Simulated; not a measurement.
# Thermal properties of SiO2 from its phonons

All numbers below come from DFT PBE+D3(BJ), scalar-relativistic, plane waves, PAW. Plane waves to 420 eV; Γ-centred k mesh 12×12×6; fixed occupations. No spin polarisation. Phonons by linear response, acoustic sum rule imposed.

The cell, relaxed at this level:
```cif
data_structure
_symmetry_space_group_name_H-M 'R-3m:H'
_symmetry_Int_Tables_number 166
_cell_length_a 2.6874
_cell_length_b 2.6874
_cell_length_c 13.7239
_cell_angle_alpha 90.000
_cell_angle_beta 90.000
_cell_angle_gamma 120.000
_cell_volume 85.83
loop_
_atom_site_label
_atom_site_type_symbol
_atom_site_symmetry_multiplicity
_atom_site_Wyckoff_symbol
_atom_site_fract_x
_atom_site_fract_y
_atom_site_fract_z
_atom_site_occupancy
Si1 Si 3 b 0.33333 0.66667 0.16667 1
O1 O 6 c 0.00000 0.00000 0.23333 1
```

The cell was found from a structure generator's guess, not taken from experiment.

Force constants from linear response on a 4×4×2 q mesh, interpolated to a fine mesh.

Problem. How much zero-point energy does an atom carry?

Solution. 102.0 meV.

Problem. How large are the vibrational entropy and heat capacity at 300 K?

Solution. S = 1.17 k_B and C_V = 1.74 k_B per atom, 58 % of the Dulong–Petit value.

Problem. Tabulate them against temperature.

Solution.
```
T (K)  F_vib (meV/atom)  S (k_B/atom)  C_V (k_B/atom)
  100             101.5          0.16            0.31
  200              98.4          0.60            1.08
  300              90.9          1.17            1.74
  400              78.3          1.73            2.16
  500              61.2          2.24            2.41
  600              39.9          2.70            2.57
  700              14.8          3.10            2.67
  800             -13.5          3.46            2.74
  900             -44.8          3.79            2.80
 1000             -78.7          4.09            2.83
```

The PBE+D3(BJ) phonon run behind this took 10 min on one thread of Intel Xeon 6975P-C (Granite Rapids), with a peak memory of 1 GiB. Command: `dft run input.yaml --threads 1 --pin off --max-ram 2560MiB --backend cpu --events-out ev --progress --plain --runs-dir out`. The host was shared, and the program was a development build.
